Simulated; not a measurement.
**LaB₆: a first pass over candidate cells**

Level of theory: DFT PBE, scalar-relativistic, plane waves, PAW. The screen uses 420 eV, coarse Γ-centred meshes (up to 0.6 Å⁻¹ on the start cell), Gaussian smearing of 0.2 eV, tolerances of 0.08 eV/Å and 0.8 GPa and 16 steps at most, with the symmetry of each start kept. No spin polarisation. Energies are free energies per atom, good to about 0.1 eV/atom between metallic cells, end volumes are rough, and groups of ends are read at 0.1 Å.

The candidates are structure types from databases with the species swapped, elements ordered on the sites of database types, cells proposed by chemical analogy and random cells on Wyckoff sites, with guessed sizes.

```csv
#,made from,sites,V start (Å³/atom)
1,random sites (Amm2),"La 2a; B 8f, 4e",12.2
2,random sites (P6/mmm),La 1a; B 6m,10.8
3,ordering on the Ce type (Fmmm),"La 4b; B 8i, 16j",11.0
4,ordering on the K type (P3m1),"La 1b; B 1a, 1b, 1a, 1c, 1c, 1b",11.0
5,random sites (C2/m),"La 2c; B 4f, 8j",11.5
6,random sites (P4mm),"La 1b; B 4e, 1b, 1a",13.1
7,random sites (Immm),"La 2b; B 8k, 4h",12.8
8,ordering on the I type (C2/m),"La 2a; B 4i, 4i, 4i",11.0
9,ordering on the Rb type (P1),"La 1a; B 1a, 1a, 1a, 1a, 1a, 1a",11.0
10,random sites (C2),"La 2b; B 2a, 4c, 4c, 2a",13.0
11,random sites (P-1),"La 1h; B 1g, 1b, 1d, 1c, 1e, 1f",11.6
12,random sites (Fm-3m),La 4b; B 24e,11.0
13,proposed by analogy (Pm-3m),La 1a; B 6f,10.3
14,random sites (Fm-3m),La 4b; B 24d,12.2
15,random sites (Fm-3m),La 4a; B 24d,11.7
16,random sites (Amm2),"La 2b; B 4d, 4e, 4c",10.7
17,random sites (R-3m),"La 3b; B 6c, 9d, 3a",12.3
18,random sites (Pm-3m),"La 1a; B 3c, 3d",12.9
19,ordering on the Ca type (R-3m),"La 3a; B 6c, 6c, 6c",11.0
20,proposed by analogy (Im-3m),La 2a; B 12d,10.0
21,proposed by analogy (P4/mbm),"La 2c; B 8i, 4e",10.3
22,random sites (P3m1),La 1a; B 6e,11.0
23,random sites (R-3m),La 3a; B 18h,11.2
24,TcF6 cell (I4/mmm),"La 2a; B 8i, 4e",14.7
25,random sites (C2),"La 2a; B 2a, 4c, 2b, 2a, 2b",12.2
26,proposed by analogy (P6/mmm),La 1a; B 6k,11.3
27,random sites (P-62m),La 1b; B 6j,10.5
28,random sites (P-6m2),La 1a; B 6l,13.2
29,random sites (F-43m),La 4c; B 24f,12.2
30,ordering on the Gd type (P-3m1),"La 1a; B 2c, 2d, 2d",11.0
31,random sites (P-6m2),"La 1a; B 1f, 1d, 2i, 2g",11.7
32,KB6 cell (Pm-3m),La 1b; B 6e,10.0
33,random sites (C2/m),"La 2a; B 2c, 2d, 8j",12.2
34,random sites (P6/mmm),La 1b; B 6k,12.6
35,ordering on the W type (R-3),La 3a; B 18f,11.0
36,random sites (I4/mmm),"La 2a; B 4c, 8h",11.4
37,random sites (R-3m),La 3a; B 18f,11.3
38,LiC6 cell (P6/mmm),La 1a; B 6k,8.9
39,random sites (Fm-3m),La 4a; B 24e,13.1
40,PrB6 cell (Pm-3m),La 1a; B 6f,10.2
```

Problem. Which candidates end lowest after the short relaxation, and how do the others rank?

Solution. The lowest end has space group Pm-3m (No. 221) and 10.3 Å³/atom; candidates 13, 21, 32, 35 and 40 all fall into it. The lowest start before relaxing, candidate 13, is one of them.

```
 #  E start (eV/atom)  E end (eV/atom)  end group  V end (Å³/atom)       finished  same end as
32               0.00             0.00      Pm-3m             10.3            yes            -
13               0.00             0.00      Pm-3m             10.3            yes           32
40               0.03             0.00      Pm-3m             10.3            yes           32
35               2.73             0.00      Pm-3m             10.3            yes           32
21               0.06             0.00      Pm-3m             10.3            yes           32
20               0.45             0.44      Im-3m              9.6            yes            -
 1               1.35             0.61       Amm2             11.0            yes            -
 9               2.71             0.68         P1             10.4  stopped early            -
37               5.15             0.69       R-3m             10.9  stopped early            -
16               4.52             0.69       Amm2             11.4            yes            -
 4               3.11             0.73     P6/mmm              9.3  stopped early            -
 5               2.25             0.73       C2/m              9.7  stopped early            -
 2               1.96             0.77     P6/mmm             12.8            yes            -
27               1.61             0.77     P6/mmm             12.7            yes            2
10               2.02             0.87         C2             12.5            yes            -
26               1.41             0.90     P6/mmm             14.7            yes            -
22               3.59             0.90     P6/mmm             14.7            yes           26
38               2.28             0.90     P6/mmm             14.7            yes           26
17               1.81             0.95       R-3m             11.4            yes            -
33               2.57             0.96       C2/m              9.7  stopped early            -
 3               2.64             1.00       Fmmm             10.7  stopped early            -
 8               2.89             1.04       Cmmm             13.0  stopped early            -
25               6.18             1.06         C2             12.8  stopped early            -
 6               1.97             1.10       P4mm             13.1            yes            -
30               3.67             1.14      P-3m1             11.7            yes            -
 7               2.66             1.15       Immm             11.1            yes            -
19               3.45             1.16       R-3m              9.5  stopped early            -
31               2.66             1.34      P-6m2             10.0  stopped early            -
29               1.86             1.46      F-43m             17.3            yes            -
36               1.66             1.47     I4/mmm             11.3            yes            -
39               1.77             1.55      Fm-3m             17.0            yes            -
12               6.48             1.55      Fm-3m             16.9            yes           39
28               3.58             2.02      P-6m2             17.8            yes            -
23               3.40             2.04       R-3m             15.8            yes            -
34               3.65             2.52     P6/mmm             15.2            yes            -
11               2.85             2.53      Pm-3m             11.1            yes            -
18               2.61             2.53      Pm-3m             11.0            yes           11
15               2.84             2.79      Fm-3m             13.1            yes            -
14               2.81             2.79      Fm-3m             13.2            yes           15
24               6.54             3.06      Im-3m             22.1            yes            -
```

Energies count from the lowest end; groups are read at 0.1 Å. Cells stopped early, at the step cap or the time limit, are upper bounds. Ends are matched loosely, so a merged end can be a slightly distorted copy, and ends listed apart can be strained forms of one structure.

The runs shown took about 14 CPU minutes on Intel(R) Xeon(R) 6975P-C (Granite Rapids), a shared host. Some candidate types were left out of the draw beforehand, so a known form may be missing.
